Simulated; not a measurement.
Mg2Si (antifluorite), relaxed with r2SCAN in a plane-wave code: the symmetry is Fm-3m (No. 225, cubic); conventional cell a = 6.338 Å, 21.22 Å³ an atom. Si has 8 Mg at 2.74 Å; Mg has 4 Si at 2.74 Å. It was then strained (uniaxial along z, other directions held), atoms relaxed again within the symmetry left. Unstrained, HSE06 gives 0.562 eV (Γ → X, 6×6×6 mesh), and the band edges keep their places in every row. Only one sign of strain is shown, since it lowers the symmetry, and equivalent edge states can then move with another slope on the other side. Stress is positive in compression. No spin polarisation and no zero-point or thermal motion.

Axes as in this cell:
```
CELL_PARAMETERS angstrom
0.00000 3.16896 3.16896
3.16896 0.00000 3.16896
3.16896 3.16896 0.00000
ATOMIC_POSITIONS crystal
Si 0.00000 0.00000 0.00000
Mg 0.25000 0.25000 0.25000
Mg 0.75000 0.75000 0.75000
```

```tsv
strain (%)	ε	ΔE_g, HSE06 (eV)	Δσ_zz, r2SCAN (GPa)
+1.0	+0.0100	-0.019	-1.26
+2.0	+0.0200	-0.039	-2.46
+3.0	+0.0300	-0.059	-3.62
+4.0	+0.0400	-0.079	-4.74
```

(1) Fit ΔE_g = a x + b x² to these rows by least squares, with x = ε.

(2) Fit the change of σ_zz in the same way.

(3) Predict the withheld row at +2.7 % (x = +0.0270).

Results:

(1) The normal equations take Σx² = 3.000e-03, Σx³ = 1.000e-04, Σx⁴ = 3.540e-06, ΣxΔE = -5.900e-03 and Σx²ΔE = -1.970e-04, and give a = -1.91 eV, b = -1.6 eV; the largest residual is 0.000 eV.

(2) Δσ_zz = -127.7 x + (232) x² GPa. The slope, 128 GPa, is C₁₁ in these axes.

(3) ΔE_g ≈ -1.91 × (+0.0270) + (-1.6) × (+0.0270)² = -0.053 eV, and Δσ_zz ≈ -3.28 GPa. The runs give -0.053 eV and -3.28 GPa, off by 0.000 eV and 0.00 GPa.

Wall times with 3 atoms in the input: r2SCAN single point (6 runs), 3 to 6.2 s each on 2 to 4 threads; HSE06 single point (6 runs), 25 to 83 s each on 2 to 4 threads, plus one NVIDIA H100 GPU for 4 of the runs. They ran on 2 to 4 threads of AMD EPYC 7R13 (Zen 3), where recorded, plus one NVIDIA H100 GPU for 4 of the runs. This isn't a like-for-like benchmark. Some hosts were shared, and the program was a development build.
